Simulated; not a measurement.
The calculation used DFT PBE, scalar-relativistic, plane waves, PAW. Settings: cutoff 420 eV, Γ-centred meshes spaced at most about 0.3 Å⁻¹, and about 0.25 Å⁻¹ or finer for metals (2π included), Gaussian smearing. No spin polarisation.

All energies are static (0 K, no zero-point motion).

Problem. Order these relaxed structures of Y₄I by energy, lowest first, with the energy over the lowest of them.
A.

```cif
data_structure
_symmetry_space_group_name_H-M 'R-3m:H'
_symmetry_Int_Tables_number 166
_cell_length_a 6.6948
_cell_length_b 6.6948
_cell_length_c 17.1568
_cell_angle_alpha 90.000
_cell_angle_beta 90.000
_cell_angle_gamma 120.000
_cell_volume 665.96
loop_
_atom_site_label
_atom_site_type_symbol
_atom_site_symmetry_multiplicity
_atom_site_Wyckoff_symbol
_atom_site_fract_x
_atom_site_fract_y
_atom_site_fract_z
_atom_site_occupancy
Y1 Y 9 e 0.50000 0.00000 0.00000 1
Y2 Y 3 b 0.66667 0.33333 0.83333 1
I1 I 3 a 0.00000 0.00000 0.00000 1
```

B.

```cif
data_structure
_symmetry_space_group_name_H-M 'Cmmm'
_symmetry_Int_Tables_number 65
_cell_length_a 9.4433
_cell_length_b 9.5736
_cell_length_c 3.8474
_cell_angle_alpha 90.000
_cell_angle_beta 90.000
_cell_angle_gamma 90.000
_cell_volume 347.83
loop_
_atom_site_label
_atom_site_type_symbol
_atom_site_symmetry_multiplicity
_atom_site_Wyckoff_symbol
_atom_site_fract_x
_atom_site_fract_y
_atom_site_fract_z
_atom_site_occupancy
Y1 Y 4 j 0.50000 0.76004 0.50000 1
Y2 Y 4 g 0.31747 0.00000 0.00000 1
I1 I 2 a 0.00000 0.00000 0.00000 1
```

C.

```cif
data_structure
_symmetry_space_group_name_H-M 'P-43m'
_symmetry_Int_Tables_number 215
_cell_length_a 5.8295
_cell_length_b 5.8295
_cell_length_c 5.8295
_cell_angle_alpha 90.000
_cell_angle_beta 90.000
_cell_angle_gamma 90.000
_cell_volume 198.10
loop_
_atom_site_label
_atom_site_type_symbol
_atom_site_symmetry_multiplicity
_atom_site_Wyckoff_symbol
_atom_site_fract_x
_atom_site_fract_y
_atom_site_fract_z
_atom_site_occupancy
Y1 Y 4 e 0.28814 0.28814 0.28814 1
I1 I 1 a 0.00000 0.00000 0.00000 1
```

Solution. B (0 meV/atom), C (381 meV/atom), A (737 meV/atom). Forms: B Cmmm; C P-43m; A R-3m. Counting Y atoms around I (those within 1.25 times the shortest such distance or 1.15 times the sum of covalent radii, 1.27 where that leaves under three): B has I 6; C has I 4; A has I 6. All come from invented guesses.

Spin–orbit coupling, which can matter for I, is left out. A magnetic state wasn't ruled out in cells without spin, among them Cmmm, P-43m, R-3m. Cells relaxed within their symmetry can be saddle points. Some types were kept out of the candidates beforehand, so the set may lack a known form.
